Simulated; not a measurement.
# ZrTlMo, all-electron reference calculation

This is generated ZrTlMo in a rock-salt lattice with a pair of atoms on one site, one site taken by a third element, strained and with atoms displaced.

Method: DFT, PBE, all-electron PAW datasets generated for the cell (no frozen core), scalar-relativistic valence, Dirac core shells, point nucleus. Sampling: 2×2×2 (half-step shift) mesh with 0.15 eV Fermi–Dirac smearing (a coarse mesh, not converged over the zone). For a metal, stress, forces and moments on so few k-points can be far from the converged ones. On this fcc-type cell the shift lowers the mesh's symmetry. The run is spin-unpolarised. The cell's electron count is odd, so a run with spin could end lower. Atoms are numbered as listed.

Lattice vectors (Å):
```
-3.3424  0.0474  3.5504
-0.0366  3.5402  3.5612
-3.1042  3.2912  0.2856
```

```
atom       x       y  z (fractional)
 Mo1  0.1813  0.5737          0.4442
 Zr2  0.5797  0.9608          0.8329
 Tl3  0.8567  0.1414          0.0766
```

Forces (eV/Å): Mo1 (-3.365, -1.719, 0.550); Zr2 (-0.647, 0.099, -2.105); Tl3 (4.011, 1.620, 1.555).

Stress xx yy zz yz xz xy in GPa, positive in compression: 17.90 1.45 9.93 -4.67 7.83 0.06.

```yaml
Pressure: 9.76 GPa
Largest_force: 4.597 eV/Å
```

## All-electron DFT: ZrTlMo

This is generated ZrTlMo built from a rock-salt lattice with a pair of atoms on one site, one site taken by a third element and then distorted, one atom being moved towards a neighbour.

Same method, mesh 2×2×2 with shift 0.5, 0.5, 0.5. The run is spin-unpolarised. The cell's electron count is odd, so a run with spin could end lower.

```xyz
3
Lattice="-3.3307 0.0551 3.4153 -0.0151 3.3826 3.4554 -3.3344 3.3463 0.0514" Properties=species:S:1:pos:R:3 pbc="T T T"
Mo   -1.6688    1.7563    1.7899
Zr   -4.4039    4.6878    4.4476
Tl   -5.7292    5.8789    6.6529
```

```
atom  Fx (eV/Å)  Fy (eV/Å)  Fz (eV/Å)
 Mo1      2.931     -2.049      8.686
 Zr2     -1.166     -2.041      0.827
 Tl3     -1.765      4.090     -9.513
```

Stress tensor (GPa, compression positive):
```
  7.88   6.16   4.66
  6.16   2.07 -12.65
  4.66 -12.65  37.30
```

* Pressure: 15.75 GPa
* Largest force: 10.504 eV/Å
